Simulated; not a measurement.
Computed with DFT PBE, scalar-relativistic, plane waves, PAW. All cells share a 420 eV cutoff and Γ-centred k meshes spaced at most about 0.3 Å⁻¹ (about 0.25 or finer for metals, 2π included). No spin polarisation.

Each guess is relaxed in cell and atoms at zero pressure, on a coarse mesh first where it starts far from rest and then on a converged one. The steps can't lower the symmetry of the start, but it can rise. Energies are static (0 K, no zero-point motion).

Two unrelaxed guesses for Ga₂SbP₃:

A.

```cif
data_structure
_symmetry_space_group_name_H-M 'P6/mmm'
_symmetry_Int_Tables_number 191
_cell_length_a 6.0776
_cell_length_b 6.0776
_cell_length_c 3.6239
_cell_angle_alpha 90.000
_cell_angle_beta 90.000
_cell_angle_gamma 120.000
_cell_volume 115.92
loop_
_atom_site_label
_atom_site_type_symbol
_atom_site_symmetry_multiplicity
_atom_site_Wyckoff_symbol
_atom_site_fract_x
_atom_site_fract_y
_atom_site_fract_z
_atom_site_occupancy
Ga1 Ga 2 c 0.33333 0.66667 0.00000 1
Sb1 Sb 1 a 0.00000 0.00000 0.00000 1
P1 P 3 g 0.50000 0.00000 0.50000 1
```

B.

```cif
data_structure
_symmetry_space_group_name_H-M 'P6_3/mmc'
_symmetry_Int_Tables_number 194
_cell_length_a 5.4557
_cell_length_b 5.4557
_cell_length_c 8.4917
_cell_angle_alpha 90.000
_cell_angle_beta 90.000
_cell_angle_gamma 120.000
_cell_volume 218.89
loop_
_atom_site_label
_atom_site_type_symbol
_atom_site_symmetry_multiplicity
_atom_site_Wyckoff_symbol
_atom_site_fract_x
_atom_site_fract_y
_atom_site_fract_z
_atom_site_occupancy
Ga1 Ga 4 f 0.66667 0.33333 0.93230 1
Sb1 Sb 2 a 0.00000 0.00000 0.00000 1
P1 P 6 h 0.17141 0.34282 0.75000 1
```

Question: Which guess leads to the lower structure, and by how much?

Answer: B ends lower, by 251 meV/atom. A: P6/mmm at 19.3 Å³/atom → P6/mmm at 19.8 Å³/atom; B: P6_3/mmc at 18.2 Å³/atom → P6_3/mmc at 23.0 Å³/atom. Counting P or Sb atoms around Ga (for each partner element, those within 1.25 times its shortest distance or 1.15 times the sum of covalent radii, where it is the nearest in units of that sum or under 1.3; the shortest distance is added where it is long for a bond), the end of A has Ga 6 and the end of B has Ga 6 from 2.8 Å. The end of B holds P–P units of three or more atoms (shortest 2.22 Å); in the end of A the shortest P–P distance is 3.12 Å. End of A. Conventional cell: a = 6.250 Å, c = 3.520 Å. Ga is surrounded by 6 P at 2.52 Å, 5 Ga at 3.52–3.61 Å and 3 Sb at 3.61 Å; Sb is surrounded by 2 Sb at 3.52 Å, 12 P at 3.59 Å and 6 Ga at 3.61 Å; P is surrounded by 4 Ga at 2.52 Å, 4 P at 3.12 Å, 2 P at 3.52 Å and 4 Sb at 3.59 Å. End of B. Conventional cell: a = 5.346 Å, c = 11.136 Å. Ga has 3 P at 2.80 Å, 3 Sb at 3.10 Å and 3 Ga at 3.14 Å; around Sb lie 6 Ga at 3.10 Å and 6 P at 3.32 Å; P is surrounded by 2 P at 2.22 Å, 2 Ga at 2.80 Å, 2 P at 3.12 Å and 2 Sb at 3.32 Å.

Ends held by symmetry can be saddle points. Even the lowest of the cells shown lies +0.25 eV/atom against the elements. Spin–orbit coupling, which can matter for Sb, is left out. Some candidate types were left out of the draw beforehand, so a known form may be missing.
